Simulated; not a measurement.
Recipe of this trial structure of ZrHgSb₃S₃: random cell by space group and Wyckoff sites (Immm, No. 71). Lengths were set from tabulated atomic sizes, so they are only a guess.

```
Zr Hg Sb S
1.0
    -2.71627    4.12091    5.49487
     2.71627   -4.12091    5.49487
     2.71627    4.12091   -5.49487
Zr Hg Sb S
1 1 3 3
Direct
  0.50000 0.00000 0.50000
  0.00000 0.50000 0.50000
  0.82569 0.82569 0.00000
  0.17431 0.17431 0.00000
  0.50000 0.50000 0.00000
  0.77134 0.27134 0.50000
  0.22866 0.72866 0.50000
  0.00000 0.00000 0.00000
```

Level of theory: DFT PBE, scalar-relativistic, plane waves, PAW. Cutoff 420 eV, Gaussian smearing, Γ-centred meshes. Cell and atoms relax first on a coarse mesh, the cell is then made exact in the group found at 0.06 to 0.08 Å, and last on a converged mesh; the steps can't lower the symmetry of their start. No spin polarisation.

A guess keeps its type if space group and coordination stay and the shape of the cell changes little (axis ratios within about 15 %, angles within 6°); the volume may change.

Problem. Does this structure survive the relaxation?

Solution. It doesn't keep its type. The symmetry stays Immm (No. 71). The volume per atom shrinks by 17.9 %, from 30.8 to 25.2 Å³. The shortest distance goes from 1.92 Å (Sb–S) to 2.60 Å (Zr–S). Counting neighbours within 15 % of an atom's shortest distance, the start has Hg 4, S 2/3, Sb 1/2, Zr 4 and the end Hg 4, S 3/6, Sb 6, Zr 4. In detail, at the end around Zr lie 4 S at 2.60–2.74 Å and 2 Sb at 3.07 Å; around Hg lie 2 Sb at 2.74 Å, 2 S at 3.07 Å and 2 S at 3.38 Å; around Sb on a site of symmetry mm2 lie 3 S at 2.76–2.92 Å, 1 Sb at 3.07 Å and 2 S at 3.11 Å; S on a site of symmetry mm2 is surrounded by 1 Zr at 2.60 Å, 2 Sb at 2.76 Å, 2 Sb at 3.11 Å and 1 Hg at 3.38 Å; 2 more sites not described.

Space group Immm (No. 71). a = 5.489 Å, b = 6.145 Å, c = 11.970 Å, α = 90.00°, β = 90.00°, γ = 90.00°
| atom | site | symmetry | x | y | z |
| --- | --- | --- | --- | --- | --- |
| Zr | 2b | mmm | 0.5000 | 0.0000 | 0.0000 |
| Hg | 2d | mmm | 0.0000 | 0.5000 | 0.0000 |
| Sb | 4i | mm2 | 0.0000 | 0.0000 | 0.7561 |
| Sb | 2c | mmm | 0.5000 | 0.5000 | 0.0000 |
| S | 4j | mm2 | 0.0000 | 0.5000 | 0.7175 |
| S | 2a | mmm | 0.0000 | 0.0000 | 0.0000 |

The last run used an 8×8×8 mesh for its 8-atom cell and Gaussian smearing of 0.10 eV. Spin–orbit coupling, which can matter for Hg and Sb, is left out. An odd number of electrons in the primitive cell allows no gap without spin; a larger cell or a magnetic state could open one. Symmetry constrained the relaxation, so the result can be a saddle point. Another cell of the same search, in R3m, lies 17 meV/atom lower, so this cell isn't the stable form at this level.

In counts of neighbours, a slash parts the counts of unlike sites.

Wall time of the runs with 8 atoms in the input, where recorded: PBE single point, 56 s; PBE cell relaxation (3 runs), 4.1 to 11 min each. They ran on one thread of Arm Neoverse V1. Launch command: `dft run input.yaml --threads 1 --pin off --max-ram 2560MiB --backend cpu --events-out ev --progress --plain --runs-dir out`. Each time covers all that its run computed. The hosts were shared, and the program was a development build.
